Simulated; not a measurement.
An ordered 4-atom cell of MgSnP₂ on the zincblende lattice was relaxed with r2SCAN, strained in 2 ways (changes of length per length), its atoms relaxed again with r2SCAN, and run with r2SCAN. Note: simulated data, non-magnetic, for a generated structure that need not be the stable one.

Uniaxial +1.22 % along z, other directions held. Input:
```yaml
crystal:
  lattice:
    - [4.0847604008, 0.0, 0.0]
    - [0.0, 4.0847604008, 0.0]
    - [0.0, 0.0, 6.0426831029]
  atoms:
    - { symbol: Mg, position: [0.0, 0.0, 0.0] }
    - { symbol: P, position: [0.0, 0.5, 0.2495428726] }
    - { symbol: Sn, position: [0.5, 0.5, 0.5] }
    - { symbol: P, position: [0.5, 0.0, 0.7504571274] }
kpoints:
  mp_grid: { grid: [6, 6, 4] }
  band_path:
    path:
      - [0.0, 0.0, 0.0]
      - [0.0, 0.5, 0.0]
      - [0.5, 0.5, 0.0]
      - [0.0, 0.0, 0.5]
      - [0.0, 0.5, 0.5]
      - [0.5, 0.5, 0.5]
    npoints: 1
hamiltonian:
  xc: r2scan
scf:
  occupations: { method: fixed }
  n_extra_bands: 5
output:
  forces: true
  stress: true
  eigenvalues: true
```

Main results, then levels in eV from the Fermi energy at the points of the path (names of the unstrained zone, bands numbered from 0):
```
Crystal: 4 atoms, lattice volume = 100.824 Å³
Basis set: ecut = 500 eV, 2575 PW (Γ)
Symmetry: 8 space group operations
Space group: P-4m2 (ITA 115)
k-points: 30 of 144 (time reversal used)
Free energy (F): -9484.947827 eV
Fermi energy:    5.422899 eV
--- Stress (GPa, compression-positive) ---
       -0.579921       0.000000       0.000000
        0.000000      -0.579921       0.000000
        0.000000       0.000000      -1.134229
  P = ⅓ Tr σ = -0.7647 GPa (-7.647 kbar)
```
```tsv
point	band_12	band_13	band_14	band_15	band_16	band_17	band_18	band_19
Γ	-2.257	-2.257	-0.382	0.000	0.000	0.942	1.737	3.961
X	-3.079	-2.752	-2.714	-1.572	-0.232	2.327	4.914	4.932
M	-3.210	-3.181	-2.339	-2.339	-1.352	1.471	1.974	1.974
Z	-2.369	-2.001	-2.001	-0.579	-0.579	2.127	2.353	4.239
R	-4.317	-1.516	-1.387	-0.828	-0.209	1.018	3.659	4.254
A	-3.719	-2.746	-2.746	-2.718	-2.192	3.673	4.069	4.069
```

r2SCAN gives a direct gap of 0.94 eV at Γ. With the atoms held, the mean pressure is -0.76 GPa (compression positive).

Xy shear, engineering strain (angle) +0.74 %. These blocks change:
```yaml
crystal:
  lattice:
    - [4.0847604008, 0.0151136135, 0.0]
    - [0.0151136135, 4.0847604008, 0.0]
    - [0.0, 0.0, 5.9698509217]
  atoms:
    - { symbol: Mg, position: [0.0, 0.0, 0.0] }
    - { symbol: P, position: [0.0, 0.5, 0.2485162052] }
    - { symbol: Sn, position: [0.5, 0.5, 0.5] }
    - { symbol: P, position: [0.5, 0.0, 0.7514837948] }
```

```
Crystal: 4 atoms, lattice volume = 99.607 Å³
Basis set: ecut = 500 eV, 2541 PW (Γ)
Symmetry: 4 space group operations
Space group: C222 (ITA 21)
k-points: 39 of 144 (time reversal used)
Free energy (F): -9484.951834 eV
Fermi energy:    5.538110 eV
--- Stress (GPa, compression-positive) ---
       -0.010645      -0.121904       0.000000
       -0.121904      -0.010645       0.000000
        0.000000       0.000000       0.010257
  P = ⅓ Tr σ = -0.0037 GPa (-0.037 kbar)
```
```tsv
point	band_12	band_13	band_14	band_15	band_16	band_17	band_18	band_19
Γ	-2.318	-2.312	-0.341	-0.024	0.000	0.970	1.698	3.961
X	-3.079	-2.755	-2.719	-1.619	-0.274	2.330	4.886	5.006
M	-3.265	-3.183	-2.354	-2.314	-1.344	1.491	1.961	1.993
Z	-2.338	-2.046	-2.041	-0.622	-0.622	2.113	2.358	4.261
R	-4.360	-1.558	-1.341	-0.791	-0.249	1.038	3.765	4.232
A	-3.760	-2.772	-2.769	-2.757	-2.216	3.790	4.126	4.156
```

The r2SCAN gap is direct at Γ: 0.97 eV. The mean stress is close to zero (0.00 GPa).

Spin-orbit coupling is left out, which matters wherever the heavy atoms make up the band edges.

Run times: of two timed runs behind this (r2SCAN single point; inputs of 4 atoms), the shorter took 5.1 s of wall time and the longer 6.4 s, on 4 threads (processor not recorded). The program was a development build.
